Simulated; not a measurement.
Consider a crystal of Cu4Ru in space group P-3m1 (No. 164), with Cu on 2d, 2d, 2d, 2d, 2c and 2c; Ru on 2d and 1a. This trial cell of Cu4Ru was written down by chemical analogy.

Level of theory: DFT PBE, scalar-relativistic, plane waves, PAW. Cutoff 420 eV, Γ-centred mesh, Gaussian smearing, no spin polarisation.

Energies over the elements count from the elements' standard structures at the same level, with no fitted energy shifts.

Problem. Which cell and coordinates does it relax to?

Solution.

Space group P-3m1 (No. 164). a = 2.631 Å, b = 2.631 Å, c = 31.347 Å, α = 90.00°, β = 90.00°, γ = 120.00°
```tsv
atom	site	symmetry	x	y	z
Cu	2d	3m.	0.3333	0.6667	0.2710
Cu	2d	3m.	0.6667	0.3333	0.3364
Cu	2d	3m.	0.6667	0.3333	0.1399
Cu	2d	3m.	0.3333	0.6667	0.4673
Cu	2c	3m.	0.0000	0.0000	0.7945
Cu	2c	3m.	0.0000	0.0000	0.5982
Ru	2d	3m.	0.3333	0.6667	0.0692
Ru	1a	-3m.	0.0000	0.0000	0.0000
```

Cu on its first site is surrounded by 12 Cu at 2.55–2.63 Å; Cu on its second site has 12 Cu at 2.55–2.63 Å; Cu on its third site is surrounded by 9 Cu at 2.56–2.63 Å and 3 Ru at 2.69 Å; around Ru on a site of symmetry 3m lie 9 Ru at 2.63–2.65 Å and 3 Cu at 2.69 Å; 4 more sites not described. Another local minimum with the same sites may exist.

Problem. Where does its energy lie, and is it a metal?

Solution. The formation energy is +0.06 eV/atom and the gap on the 12×12×1 mesh of the 15-atom cell is 0 eV (a metal). The separate elements lie lower, so it is unstable against them.

The last run used Gaussian smearing of 0.10 eV. A structure relaxed within its symmetry needn't be a true minimum.

Wall times with 15 atoms in the input, where recorded: PBE single point, 66 s; PBE cell relaxation (2 runs), 87 s to 4.8 min each. They ran on one thread of Arm Neoverse V2. Launch command: `dft run input.yaml --threads 1 --pin off --max-ram 2560MiB --backend cpu --events-out ev --progress --plain --runs-dir out`. The times give a sense of scale, and aren't a controlled comparison. The hosts were shared, and the program was a development build.
